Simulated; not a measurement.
# A defect in a wire: Ta wire along [110], 5 atoms a period, W in place of one Ta, part 2 of 5

Wanted: the relaxed defect and the transmission past it, beside the channels of the perfect wire.

DFT PBE, plane waves, PAW; relaxation of a wire's period (the session's first sound run).

So far. Step 2 (The relaxed wire): The cell's length comes to 4.178 Å with spin left out.

## Step 3: The wire at its relaxed period

This step: DFT PBE, plane waves, PAW; channels and complex bands of a perfect wire.

At the relaxed period the Bloch states of the perfect wire are found at each energy: those that move forward count the open channels, and those that decay describe how a disturbance dies away inside the wire itself. An energy step of 0.035 eV is under the 0.039 eV that the program asks for its thermal average at 300 K.

input.yaml

```yaml
crystal:
  lattice:
    - [10.12, 0.0, 0.0]
    - [0.0, 11.495, 0.0]
    - [0.0, 0.0, 4.178332727]
  atoms:
    - { symbol: Ta, position: [0.5, 0.500008222, 0.0] }
    - { symbol: Ta, position: [0.341461823, 0.500008222, 0.5] }
    - { symbol: Ta, position: [0.5, 0.327172434, 0.5] }
    - { symbol: Ta, position: [0.5, 0.67284401, 0.5] }
    - { symbol: Ta, position: [0.658538177, 0.500008222, 0.5] }
kpoints:
  mp_grid: { grid: [1, 1, 20] }
scf:
  occupations: { method: fermi_dirac, width: 0.05 }
hamiltonian:
  xc: pbe
output:
  transmission:
    e_range: [-1.26, 1.26]
    de: 0.035
    kmesh: [1, 1]
    reduced_basis: true
    leads: [[0, 0]]
basis:
  ecutwfc: "350 eV"
```

Started as:

```bash
dft run input.yaml --threads 4 --pin off --max-ram 16384MiB --backend cpu --events-out ev --progress --plain --runs-dir out
```

Numbers of over 12 decimals in the logs are rounded to 6 here.

The program printed:

```text
Warning: basis.ecutwfc = 350 eV is below the records' recommended 420 eV, and the density's cutoff is lower with it unless basis.ecutrho_ratio is high enough to keep the records' density cutoff: compare with a run at a higher cutoff
[...]
Crystal: 5 atoms, lattice volume = 486.063 Å³
Basis set: ecut = 350 eV, 7245 PW (Γ)
Bands: 39, of which v1, the nominal top of the filled ones, is band 33 counted from 1 (32 counted from 0)
Symmetry: 8 space group operations
[...]
k-points: 11 of 20
[...]
SCF iter   1: F=—  HF=-49648.860959 eV  |F-HF|=—  |Δ(HF+E_count)|=         —  Δρ=9.21e-3  dr2=7.59e-1  ethr=1.77e-3  ⟨swp⟩=9.1  Hψ=1937  notcnv=0
[...]
SCF iter   9: F=-49648.747051 eV  HF=-49648.747051 eV  |F-HF|=4.05e-9  |Δ(HF+E_count)|=   3.80e-7  Δρ=1.92e-6  dr2=3.57e-8  ethr=1.54e-10  ⟨swp⟩=8.4  Hψ=1367  notcnv=0
SCF 1 converged in 9 iterations: F = -49648.747051 eV  dr2 = 3.57e-8
[...]
transmission: 5 of 30 steps passed
transmission: 10 of 30 steps passed
[...]
transmission: 30 of 30 steps passed
SCF converged after 9 iterations
Free energy (F): -49648.747051 eV
[...]
Internal energy: -49648.710148 eV  (E = F + TS)
E sigma→0 (E₀):  -49648.728599 eV
Entropy (-TS):   -0.036903 eV (-7.381 meV/atom)
Fermi energy:    0.896976 eV
[...]
--- Band table (eV; the first three rows and the last of 11) ---
  k-point 0: bands = [... 29 lower, 0.1542, 0.2418, 0.6855, 0.6890, 1.2946, 1.2999, 1.6817, 2.0407, ... 2 higher]
  k-point 1: bands = [... 29 lower, 0.1698, 0.2093, 0.5613, 0.6938, 1.3077, 1.4583, 1.6962, 2.0810, ... 2 higher]
  k-point 2: bands = [... 29 lower, 0.1344, 0.2152, 0.3566, 0.7167, 1.3294, 1.7322, 1.7788, 2.1947, ... 2 higher]
  k-point 10: bands = [... 29 lower, 0.5326, 0.6667, 1.0681, 1.5138, 1.6353, 1.7277, 1.7455, 2.1061, ... 2 higher]
--- Transmission ---
  basis      : 857 plane waves across, 5 finite elements along
  points     : 1, standing for a mesh of 1 x 1
  filling    : by the input's occupations and mesh, since the crystals that have channels conduct as metals do. If one of these is a semiconductor, that mesh has misplaced its level
  energies   : 73 from -1.260000 to 1.260000 eV about the Fermi level, 0.035000 eV apart; the leads are filled to 0.000000 eV, and channels, transmission and decay are at 0.000000 eV
  crystal 0  : Ta5, at the sites [0, 0], period 4.1783 Å: whole cells are its period
    offset         : up to 0.0000 Å between an atom of the period and one for which it stands
    filled         : 39.0 meV over the level at which it is neutral
    channels       : 2.000000e0 a spin
    conductance    : 1.3582e14 S/m² at 300 K; may be off by some 0.0 % by where its bands' edges are placed, 6.4 % from the distance to neutral
```

Wall time 90 s (4 threads of Arm Neoverse V1, shared host); peak memory 1.4 GiB.

Numbers from this step:

- energy at zero smearing: -49648.7286 eV
- channels at the energy nearest the Fermi level, one spin: 2
- conductance of the lead as this run defines it: 2.039 G₀
- band gap: 0 eV

Table of open channels of the lead, one spin by energy, zero at the Fermi level:

```csv
energy (eV),"open channels of the lead, one spin"
-1.26,4
-1.19,4
-1.12,3
-1.05,2
-0.98,2
-0.91,1
-0.84,3
-0.77,5
-0.70,5
-0.63,4
-0.59,4
-0.53,4
-0.46,4
-0.39,4
-0.32,3
-0.24,3
-0.17,4
-0.10,4
-0.04,2
0.00,2
0.04,2
0.10,2
0.17,1
0.24,1
0.32,1
0.39,1
0.46,3
0.53,3
0.59,3
0.63,2
0.70,2
0.77,1
0.84,3
0.91,4
0.98,4
1.05,4
1.12,4
1.19,5
1.26,5
```

The slowest values at each energy, most degenerate partners merged, listed up to 1.5 1/Å. The Im kz of the slowest decaying states by energy, zero at the Fermi level:

```csv
energy (eV),decay 1 (Å⁻¹),decay 2 (Å⁻¹),decay 3 (Å⁻¹),decay 4 (Å⁻¹)
-1.26,0.149,0.185,0.346,0.353
-1.16,0.113,0.150,0.270,0.352
-1.05,0.0416,0.137,0.240,0.253
-0.94,0.159,0.180,0.228,0.257
-0.84,0.157,0.183,0.221,0.279
-0.77,0.0981,0.270,0.326,0.369
-0.67,0.289,0.311,0.340,0.369
-0.56,0.116,0.279,0.352,0.364
-0.46,0.156,0.260,0.351,0.352
-0.35,0.0313,0.181,0.251,0.273
-0.24,0.0369,0.144,0.199,0.246
-0.14,0.0447,0.211,0.239,0.241
-0.04,0.0625,0.184,0.208,0.218
0.00,0.0653,0.203,0.220,0.220
0.04,0.0670,0.199,0.222,0.235
0.14,0.0665,0.189,0.224,0.232
0.24,0.0576,0.0965,0.179,0.223
0.35,0.0352,0.167,0.181,0.185
0.46,0.152,0.185,0.209,0.229
0.56,0.132,0.159,0.194,0.246
0.67,0.0391,0.106,0.165,0.241
0.77,0.0203,0.0656,0.0659,0.0708
0.84,0.0112,0.0756,0.196,0.213
0.94,0.0811,0.156,0.164,0.312
1.05,0.0758,0.112,0.150,0.313
1.16,0.0596,0.209,0.250,0.325
1.26,0.0549,0.170,0.231,0.325
```

By hand: the program gives 1.3582 × 10^14 S/m² over the cell's cross-section of 116.33 Å² = 1.163 × 10^-18 m², so one cell conducts 1.580 × 10^-4 S. Divided by G0 = 2e²/h = 7.748 × 10^-5 S this is 2.04 G0, a resistance of 6.33 kΩ.

At the computed energy nearest the Fermi level there are 2 channels a spin, and the thermal average gives 2.04 G₀.

[end of part 2 of 5]

[Logs are printed without paths, hosts, clocks, repeated set-up lines and the standing remarks that a program may print on its own settings, such as how far it seeks lower states.]

[Hosts, paths, dates, database ids (printed as entryN), source tags and the programs' standing remarks are cut or masked in the printed files.]
